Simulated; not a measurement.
**Two states of BaCoHCl**

```
Co Ba Cl H
1.0
     0.00000    7.76335    0.00000
     4.48218    0.00000    0.00000
     0.00000    0.00000    5.39678
Co Ba Cl H
2 2 2 2
Cartesian
  2.2413 1.2938 2.9715
  0.0002 5.1754 2.9715
  0.0000 0.0000 0.0000
  2.2411 3.8817 0.0000
  4.4820 2.5879 2.4086
  2.2409 6.4696 2.4086
  2.2413 1.2938 4.7654
  0.0002 5.1754 4.7654
```

Method: PBE; PAW, plane waves to 420 eV, 3×4×4 Γ-centred mesh, cold occupations (width 0.0927 eV), atoms fixed.

State A: Co1 up, Co2 up (collinear spin). State B: Co1 up, Co2 down (collinear spin).

Which state is lower, and how do they differ?

State A is lower by 6.5 meV an atom at zero smearing. So small a gap isn't resolved on this mesh where a state is a metal.

| state | free energy (meV/atom) | largest moment in a small sphere (μB) | net moment (μB/cell) | gap on mesh (eV) | pressure (GPa) | largest force (eV/Å) |
| --- | --- | --- | --- | --- | --- | --- |
| A | 0.0 | 1.43 | 2.70 | metal | -4.5 | 0.69 |
| B | 6.5 | 1.44 | 0.00 | metal | -4.1 | 0.66 |

Origin: a known structure type with other elements, at an estimated volume, so it need not be a known compound. Caveats: the state breaks the symmetry of the cell; semilocal functionals often miss the gap of such magnets; the k mesh is coarse if the cell is a metal.

Of two timed runs behind this (inputs of 8 atoms), the shorter took 2.9 min of wall time and the longer 3.8 min, on one thread (processor not recorded). The program was a development build.
